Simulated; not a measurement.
Two free-standing sheets computed with an electronic-structure code: SnSe2 (1T monolayer, relaxed with r2SCAN, a = 3.835 Å); YN (honeycomb monolayer, relaxed with r2SCAN, a = 3.795 Å). These are one-electron levels of isolated sheets against the vacuum level; interface dipoles and quasiparticle corrections are left out. All cells are non-magnetic, without nuclear motion, and some may be hypothetical.

| level | SnSe2 valence top (eV) | SnSe2 conduction bottom (eV) | YN valence top (eV) | YN conduction bottom (eV) |
| --- | --- | --- | --- | --- |
| PBE | -6.04 | -5.19 | -3.21 | -2.41 |
| r2SCAN | -6.36 | -5.24 | -3.33 | -2.19 |
| HSE06 | -6.57 | -5.09 | -3.92 | -2.10 |
| HSE06+SOC | -6.51 | -5.07 | -3.85 | -2.10 |
| PBE0 | -6.91 | -4.76 | -4.32 | -1.77 |

Work out the band offsets of the pair with HSE06+SOC.
Valence offset: -3.85 − (-6.51) = 2.66 eV, with YN on top. Conduction offset: |-5.07 − (-2.10)| = 2.97 eV, with SnSe2 lower.

Which type of alignment is that, and where do carriers collect?
Type III: the conduction bottom of SnSe2 lies 1.22 eV below the valence top of YN, so charge would flow and shift the levels. All levels in the table give this type.

What is the lattice mismatch?
(3.795 − 3.835)/3.835 = -1.0 %, small enough for a commensurate stack with little strain.

Do the edges of YN straddle the water redox levels at pH 0, −4.44 and −5.67 eV?
The conduction bottom, -2.10 eV, lies 2.34 eV above H⁺/H₂, and the valence top, -3.85 eV, 1.82 eV above O₂/H₂O: no.

Only the levels marked +SOC include spin-orbit coupling.

Where an edge lies off the special points, it is a point of the mesh or the k point where a search put PBE's edge or least direct gap, reused for the other functionals, whose own edges may lie a little apart; PBE's own value is read along its path and can be a few hundredths of an eV high.

The meshes of the hybrids are coarse, so their gaps aren't converged to the digits shown.

For some runs the program warns that the potential is rough where the density is thin, which bears on the empty states there.

Time and hardware: 14 timed runs behind this (inputs of 2 to 3 atoms) took 5.5 s to 3.5 min of wall time each (median 34 s), on 2 threads of AMD EPYC 7R13 (Zen 3), plus one NVIDIA H100 GPU for 10 of the runs. For example: PBE band structure (2 runs), 5.5 to 11 s each on 2 threads; r2SCAN relaxation (2 runs), 14 to 46 s each on one NVIDIA H100 GPU, with 2 threads; PBE relaxation (2 runs), 36 to 39 s each on one NVIDIA H100 GPU, with 2 threads; PBE0 single point (2 runs), 29 s to 1.8 min each on one NVIDIA H100 GPU, with 2 threads. This isn't a like-for-like benchmark. The hosts were shared with other jobs. The program was a development build.
